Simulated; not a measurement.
Squeezing SiC (zincblende type)

```
Si C
1.0
     0.00000    2.18986    2.18986
     2.18986    0.00000    2.18986
     2.18986    2.18986    0.00000
Si C
1 1
Direct
  0.00000 0.00000 0.00000
  0.25000 0.25000 0.25000
```

The cell comes from a relaxation on PAW files under the same functional, begun from a prototype that needn't be the stable phase.

Its volume is scaled at fixed shape and fractional positions.

Computed with an electronic-structure code; functional PBE, scalar-relativistic. Settings: a Γ-centred 15×15×15 k mesh, Fermi–Dirac smearing of 0.05 eV, no spin polarisation. Methods: LAPW: all electrons, basis error target 1 meV/atom; PAW: frozen-core files, cutoff 420 eV; crystal datasets: all electrons, by PAW datasets that the program makes for each cell; norm-conserving: pseudopotentials, cutoff 1116 eV; PAW (partial waves polarizable): frozen-core files, cutoff 420 eV.

Energies are extrapolated to zero smearing and count from the unscaled cell; pressure is positive in compression; gaps take the mesh and a band path. No temperature or zero-point motion is included.

```json
{"V/V0": "1.00", "V (Å³/atom)": "10.50", "P LAPW (GPa)": "0.02", "ΔE LAPW (eV/atom)": "0.000", "P PAW − LAPW (GPa)": "-0.02", "ΔE PAW − LAPW (meV/atom)": "0.0", "gap (eV)": "1.37"}
{"V/V0": "0.94", "V (Å³/atom)": "9.87", "P LAPW (GPa)": "?", "ΔE LAPW (eV/atom)": "0.028", "P PAW − LAPW (GPa)": "0.01", "ΔE PAW − LAPW (meV/atom)": "0.0", "gap (eV)": "–"}
{"V/V0": "0.88", "V (Å³/atom)": "9.24", "P LAPW (GPa)": "34.8", "ΔE LAPW (eV/atom)": "0.123", "P PAW − LAPW (GPa)": "0.06", "ΔE PAW − LAPW (meV/atom)": "0.2", "gap (eV)": "–"}
{"V/V0": "0.80", "V (Å³/atom)": "8.40", "P LAPW (GPa)": "72.6", "ΔE LAPW (eV/atom)": "0.398", "P PAW − LAPW (GPa)": "0.17", "ΔE PAW − LAPW (meV/atom)": "0.8", "gap (eV)": "1.14"}
{"V/V0": "0.72", "V (Å³/atom)": "7.56", "P LAPW (GPa)": "129.9", "ΔE LAPW (eV/atom)": "0.919", "P PAW − LAPW (GPa)": "0.31", "ΔE PAW − LAPW (meV/atom)": "2.1", "gap (eV)": "–"}
{"V/V0": "0.64", "V (Å³/atom)": "6.72", "P LAPW (GPa)": "218.7", "ΔE LAPW (eV/atom)": "1.815", "P PAW − LAPW (GPa)": "0.49", "ΔE PAW − LAPW (meV/atom)": "4.3", "gap (eV)": "–"}
{"V/V0": "0.55", "V (Å³/atom)": "5.78", "P LAPW (GPa)": "384.3", "ΔE LAPW (eV/atom)": "3.549", "P PAW − LAPW (GPa)": "0.74", "ΔE PAW − LAPW (meV/atom)": "7.9", "gap (eV)": "?"}
```

Question: Give the missing entry: row "0.55", column "gap (eV)".

Answer: 0.60.

Question: Fill in "P LAPW (GPa)" for the row "0.94".

Answer: 14.84.

Question: Fit the Vinet equation to the LAPW pressures over the whole range, with residuals weighted by 1/(|P| + 0.03·Pmax).

Answer: V0 = 10.50 Å³/atom, B0 = 211 GPa and B0′ = 3.99, and the fit misses no point by more than 0.93 GPa. A fit over so wide a range pins B0 less well than one near rest.

Question: From the table, what is the rise of the enthalpy H = E + pV up to the last row, and how stiff is the crystal between the last two rows?

Answer: ΔH = 3.549 eV + (384.3 GPa × 5.78 Å³ − 0.02 GPa × 10.50 Å³) × 0.006242 eV/(GPa·Å³) = 17.40 eV/atom, of which pV makes 80 %. The mean bulk modulus there is −ΔP/Δln V = 1090 GPa.

Question: At the smallest volume, how far do crystal datasets and norm-conserving and PAW (partial waves polarizable) lie from LAPW in pressure?

Answer: crystal datasets: +0.01 GPa; norm-conserving: -1.53 GPa; PAW (partial waves polarizable): +0.74 GPa, on a LAPW pressure of 384.3 GPa.

Question: How do the Löwdin populations by LAPW change from the unscaled cell to the last row?

Answer: Si 2s 1.98 → 1.95, Si 3s 0.91 → 0.64, Si 3p 2.08 → 2.00, C 2s 1.17 → 1.05, C 2p 3.81 → 4.31 electrons an atom. These are projections on the shells that the free atoms fill; 0.07 e a cell lies outside them at the start and 0.10 e at the end.

Run times: 17 timed runs behind this (inputs of 2 atoms) took 1.1 to 14 s of wall time each (median 2.6 s), on one thread of Intel Xeon Platinum 8488C (Sapphire Rapids). Launch command: `dft run input.yaml --threads 1 --pin off --max-ram 2048MiB --backend cpu --events-out ev --progress --plain --runs-dir out`. The hosts were shared, and the program was a development build.
